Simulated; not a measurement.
Level of theory: DFT PBE, scalar-relativistic, plane waves, PAW. Cutoff 420 eV, Γ-centred meshes of about 0.25 Å⁻¹ or finer for metals and 0.3 Å⁻¹ for insulators (2π included), Gaussian smearing. No spin polarisation.

Temperature and zero-point effects are left out.

Two relaxed structures of Na3LaO3:

A.

```yaml
crystal:
  lattice:
    - [-2.32208, 2.32208, 5.80834]
    - [2.32208, -2.32208, 5.80834]
    - [2.32208, 2.32208, -5.80834]
  atoms:
    - { symbol: Na, position: [0.14472, 0.64472, 0.50000] }
    - { symbol: Na, position: [0.64472, 0.14472, 0.50000] }
    - { symbol: Na, position: [0.97390, 0.97390, 0.00000] }
    - { symbol: La, position: [0.38917, 0.38917, 0.00000] }
    - { symbol: O, position: [0.44603, 0.94603, 0.50000] }
    - { symbol: O, position: [0.94603, 0.44603, 0.50000] }
    - { symbol: O, position: [0.18947, 0.18947, 0.00000] }
```

B.

```yaml
crystal:
  lattice:
    - [4.89718, 0.00000, 0.00000]
    - [0.00000, 4.89718, 0.00000]
    - [0.00000, 0.00000, 4.89718]
  atoms:
    - { symbol: Na, position: [0.00000, 0.50000, 0.00000] }
    - { symbol: Na, position: [0.00000, 0.00000, 0.50000] }
    - { symbol: Na, position: [0.50000, 0.00000, 0.00000] }
    - { symbol: La, position: [0.50000, 0.50000, 0.50000] }
    - { symbol: O, position: [0.50000, 0.00000, 0.50000] }
    - { symbol: O, position: [0.50000, 0.50000, 0.00000] }
    - { symbol: O, position: [0.00000, 0.50000, 0.50000] }
```

Question: Which form is favoured at zero pressure, and by what margin per atom?

Answer: B is lower, by 44 meV/atom. A has space group I4mm (No. 107), 17.9 Å³/atom and a gap of 1.03 eV on its mesh; B has space group Pm-3m (No. 221), 16.8 Å³/atom and a gap of 1.02 eV. Counting O atoms around La and Na (those within 1.25 times the shortest such distance or 1.15 times the sum of covalent radii; a slash parts the counts of unlike sites), A has Na 3/5, La 5 and B has Na 4, La 6. The denser one is the lower, and pressure would at first widen the difference. In A, Na on a site of symmetry 2mm has 3 O at 2.31–2.38 Å, 2 Na at 3.05 Å, 4 Na at 3.28 Å, 1 O at 3.50 Å and 4 La at 3.67–3.77 Å; La is surrounded by 5 O at 2.32–2.41 Å, 4 Na at 3.43 Å and 8 Na at 3.67–3.77 Å; O on a site of symmetry 2mm is surrounded by 3 Na at 2.31–2.34 Å and 2 La at 2.41 Å; 2 more sites not described. In B, around Na lie 4 O at 2.45 Å, 4 La at 3.46 Å and 8 Na at 3.46 Å; around La lie 6 O at 2.45 Å and 12 Na at 3.46 Å; O is surrounded by 2 La at 2.45 Å and 4 Na at 2.45 Å. Both come from trial cells of a structure search.

Kohn–Sham gaps at this level usually fall short of measured ones. With atoms moved at random, A (by 8 meV/atom) fell into a lower structure and B came back.

Wall times, where recorded: PBE cell relaxation (2 runs, 7 atoms), 34 s to 5.5 min each on one thread; PBE phonon run, 5.8 min on 3 threads. They ran on Intel Xeon at 2.7 GHz. Launch command of the longest: `dft run input.yaml --threads 3 --pin off --max-ram 7680MiB --backend cpu --events-out ev --progress --plain --runs-dir out`. This isn't a like-for-like benchmark. The hosts were shared, and the program was a development build.
